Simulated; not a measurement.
**Ir₄Pt₃: competing structures**

Method: DFT PBE, scalar-relativistic, plane waves, PAW. Settings: cutoff 420 eV, Γ-centred meshes spaced at most about 0.3 Å⁻¹, and about 0.25 Å⁻¹ or finer for metals (2π included), Gaussian smearing. No spin polarisation.

Energies over the elements count from the elements' standard structures at the same level, with no fitted energy shifts.

Temperature and zero-point effects are left out. The comparison covers the computed candidates alone. These runs have no spin–orbit coupling, which can matter for Ir and Pt.

Invented guesses were relaxed alike, and ends that match in structure were merged. ΔE counts from the first row. Coordination counts all near atoms (those within 1.25 times the shortest distance at each site; a plus sign parts nearer from farther groups; a slash parts the counts of unlike sites). The ends were matched against large subsets of the Crystallography Open Database and the Materials Project, so a missing match doesn't prove that a structure is unreported.

```json
{"#": "1", "reached from": "Nb3S4 type (P-3m1)", "type and space group": "P-3m1 (No. 164)", "atoms": "7", "Å³/atom": "15.0", "coordination": "Ir 12, Pt 12", "ΔE (meV/atom)": "0", "gap on mesh (eV)": "0.00", "in databases": "no match"}
{"#": "2", "reached from": "random cell", "type and space group": "Im-3m (No. 229)", "atoms": "7", "Å³/atom": "16.6", "coordination": "Ir 6+6, Pt 8+4", "ΔE (meV/atom)": "497", "gap on mesh (eV)": "0.00", "in databases": "no match"}
{"#": "3", "reached from": "random cell", "type and space group": "P4/mmm (No. 123)", "atoms": "7", "Å³/atom": "17.5", "coordination": "Ir 7, Pt 6/8", "ΔE (meV/atom)": "535", "gap on mesh (eV)": "0.00", "in databases": "no match"}
```

The lowest: Space group P-3m1 (No. 164), trigonal, a = 2.771 Å, c = 15.807 Å. Around Ir on its first site lie 6 Pt at 2.74–2.81 Å and 6 Ir at 2.77 Å; Ir on its second site is surrounded by 9 Ir at 2.67–2.77 Å and 3 Pt at 2.80 Å; Pt on a site of symmetry 3m has 6 Pt at 2.77 Å and 6 Ir at 2.80–2.81 Å; Pt on a site of symmetry -3m is surrounded by 6 Ir at 2.74 Å and 6 Pt at 2.77 Å. Its energy over the elements is +0.11 eV/atom. The separate elements lie lower, so it is unstable against them. An observed structure of this formula, if there is one, may be missing.

```cif
data_structure
_symmetry_space_group_name_H-M 'P-3m1'
_symmetry_Int_Tables_number 164
_cell_length_a 2.7711
_cell_length_b 2.7711
_cell_length_c 15.8070
_cell_angle_alpha 90.000
_cell_angle_beta 90.000
_cell_angle_gamma 120.000
_cell_volume 105.12
loop_
_atom_site_label
_atom_site_type_symbol
_atom_site_symmetry_multiplicity
_atom_site_Wyckoff_symbol
_atom_site_fract_x
_atom_site_fract_y
_atom_site_fract_z
_atom_site_occupancy
Ir1 Ir 2 d 0.33333 0.66667 0.35900 1
Ir2 Ir 2 d 0.66667 0.33333 0.93220 1
Pt1 Pt 2 c 0.00000 0.00000 0.21302 1
Pt2 Pt 1 b 0.00000 0.00000 0.50000 1
```

The second: Space group Im-3m (No. 229), cubic, a = 6.149 Å. Around Ir lie 6 Pt at 2.66 Å and 6 Ir at 3.07 Å; Pt has 8 Ir at 2.66 Å and 4 Pt at 3.07 Å. Counting all near atoms, the first has Ir 12, Pt 12 and the second has Ir 6+6, Pt 8+4. Cells relaxed within their symmetry can be saddle points.

```cif
data_structure
_symmetry_space_group_name_H-M 'Im-3m'
_symmetry_Int_Tables_number 229
_cell_length_a 6.1492
_cell_length_b 6.1492
_cell_length_c 6.1492
_cell_angle_alpha 90.000
_cell_angle_beta 90.000
_cell_angle_gamma 90.000
_cell_volume 232.52
loop_
_atom_site_label
_atom_site_type_symbol
_atom_site_symmetry_multiplicity
_atom_site_Wyckoff_symbol
_atom_site_fract_x
_atom_site_fract_y
_atom_site_fract_z
_atom_site_occupancy
Ir1 Ir 8 c 0.25000 0.25000 0.25000 1
Pt1 Pt 6 b 0.50000 0.00000 0.00000 1
```

Some structure types and database cells were kept out of the candidates from the start, so a known form may be missing.
